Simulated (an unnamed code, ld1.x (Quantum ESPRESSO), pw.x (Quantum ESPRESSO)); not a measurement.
**From atom to crystal: RRKJ potential for phosphorus**

```
Element                 : phosphorus (P)
Generator               : ld1.x (Quantum ESPRESSO) 7.5
Type                    : norm-conserving RRKJ (Kleinman–Bylander form)
Functional              : PBEsol
Relativity              : scalar-relativistic
Frozen core             : [Ne]
Valence charge          : 5
Reference configuration : 3s2 3p3
Partial waves           : 3s (bound): rc 1.50 bohr; 3p (bound): rc 1.70 bohr; 3d channel at 0.05 Ry: rc 1.85 bohr
Local potential         : all-electron potential smoothed inside 1.60 bohr (lloc = -2)
Core correction         : none
rho0                    : 0.02
```

Atomic tests: cutoffs needed: 45 Ry and 70 Ry (the cutoffs (Ry, on a coarse ladder) from which the occupation-weighted sum of valence levels, in a spherical-Bessel basis at the reference potential, stays within 10 and 1 mRy of its value at 400 Ry); ghost test: no extra level below or beside the all-electron valence levels (s, p, d, f tested) (spherical-Bessel basis up to 400 Ry, 20 bohr box); largest excitation error: +279 meV (all-electron minus pseudo) for 3s1 3p0, out of 7 test configurations.

Crystal test: sc P in pw.x 7.5, no spin, 13³ k-points, Fermi–Dirac smearing 0.01 Ry, cutoffs 85/340 Ry. The reference is all-electron LAPW (unnamed code) with the same functional, mesh and smearing; V0 and B0 come from Birch–Murnaghan fits to the pressures at five volumes. Errors are pseudo minus all-electron; Δ is the rms difference of the E(V) curves that follow from these fits, minima aligned, over ±6 % about the mean V0. Mesh and smearing are coarse, so the numbers serve the comparison and aren't converged zero-temperature values; the lattice is a test structure that the element need not adopt.

```csv
V (Å³/atom),P all-electron (GPa),P pseudo (GPa)
13.496,7.35,7.08
13.851,3.64,3.37
14.206,0.21,-0.05
14.561,-2.83,-3.06
14.916,-5.44,-5.63
```

All-electron: a0 = 2.423 Å (V0 = 14.23 Å³/atom), B0 = 126.4 GPa.

Pseudopotential: mean pressure error (GPa): -0.24; a0 (Å): 2.422; a0 error (%): -0.07; B0 error (%): +0.0; Δ (meV/atom): 0.8.

Question: At the middle volume, how do free energy and pressure move when the wave cutoff is lowered (ecutrho kept at four times it)?

Answer:

| cutoff (Ry) | shift of F (meV/atom) | shift of P (GPa) |
| --- | --- | --- |
| 38 | +192.8 | -4.40 |
| 51 | +59.6 | -2.55 |
| 68 | +5.9 | -0.53 |

The 8 pw.x runs together took about 70 s on one core of a shared server CPU.
